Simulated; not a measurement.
**Polymorphs of Cs₃Pt**

Computed with DFT PBE, scalar-relativistic, plane waves, PAW. Settings: cutoff 420 eV, Γ-centred meshes spaced at most about 0.3 Å⁻¹, and about 0.25 Å⁻¹ or finer for metals (2π included), Gaussian smearing. No spin polarisation.

Energies over the elements count from the elements' standard structures at the same level, with no fitted energy shifts.

These are static total energies at zero pressure. The comparison covers the computed candidates alone. Spin–orbit coupling, which can matter for Pt, is left out.

Invented guesses and database cells were relaxed alike, and ends that match in structure were merged. ΔE counts from the first row. Coordination counts all near atoms (those within 1.25 times the shortest distance at each site; a plus sign parts nearer from farther groups; a slash parts the counts of unlike sites). The ends were matched against large subsets of the Crystallography Open Database and the Materials Project, so a missing match doesn't prove that a structure is unreported.

```csv
#,reached from,type and space group,atoms,Å³/atom,coordination,ΔE (meV/atom),gap on mesh (eV),in databases
1,anti-AlF3 type (R-3c),"AlF3, R-3c (No. 167)",8,68.7,"Cs 2, Pt 6",0,0.00,no match
2,Li3N type (P6/mmm),"Li3N, P6/mmm (No. 191)",4,61.2,"Cs 2/6, Pt 8",48,0.00,no match
3,a Materials Project cell,"Cu3Au (L1_2), Pm-3m (No. 221)",4,46.2,"Cs 12, Pt 12",196,0.00,Materials Project
4,anti-BiF3 (D0_3) type (Fm-3m),"BiF3 (D0_3), Fm-3m (No. 225)",4,44.5,"Cs 8+6, Pt 8+6",212,0.00,no match
5,Sb3Au type (Im-3m),Im-3m (No. 229),4,52.6,"Cs 6, Pt 6",381,0.00,no match
```

The lowest: Space group R-3c (No. 167), trigonal, a = 8.961 Å, c = 23.694 Å. Cs is surrounded by 2 Pt at 3.41 Å, 8 Cs at 4.82–4.83 Å and 2 Cs at 5.30 Å; around Pt lie 6 Cs at 3.41 Å. Its energy over the elements is +0.01 eV/atom. The formation energy is too near zero to say whether this cell lies below the elements. It is an invented cell; the lowest one relaxed from a database has the Cu3Au (L1_2) type, space group Pm-3m (No. 221) and lies 196 meV/atom higher.

```cif
data_structure
_symmetry_space_group_name_H-M 'P 1'
_symmetry_Int_Tables_number 1
_cell_length_a 9.4417
_cell_length_b 9.4417
_cell_length_c 9.4417
_cell_angle_alpha 56.661
_cell_angle_beta 56.661
_cell_angle_gamma 56.661
_cell_volume 549.26
loop_
_atom_site_label
_atom_site_type_symbol
_atom_site_fract_x
_atom_site_fract_y
_atom_site_fract_z
_atom_site_occupancy
Cs1 Cs 0.63480 0.86520 0.25000 1
Cs2 Cs 0.25000 0.63480 0.86520 1
Cs3 Cs 0.86520 0.25000 0.63480 1
Cs4 Cs 0.36519 0.13481 0.75000 1
Cs5 Cs 0.75000 0.36519 0.13481 1
Cs6 Cs 0.13481 0.75000 0.36519 1
Pt1 Pt 0.00000 0.00000 0.00000 1
Pt2 Pt 0.50000 0.50000 0.50000 1
```

The second: Space group P6/mmm (No. 191), hexagonal, a = 6.370 Å, c = 6.972 Å. Around Cs on a site of symmetry 6/mmm lie 2 Pt at 3.49 Å and 12 Cs at 5.07 Å; around Cs on a site of symmetry -6m2 lie 3 Cs at 3.68 Å, 3 Pt at 3.68 Å and 6 Cs at 5.07 Å; around Pt lie 8 Cs at 3.49–3.68 Å. Counting all near atoms, the first has Cs 2, Pt 6 and the second has Cs 2/6, Pt 8. Cells relaxed within their symmetry can be saddle points. Some structure types and database cells were kept out of the candidates from the start, so a known form may be missing.
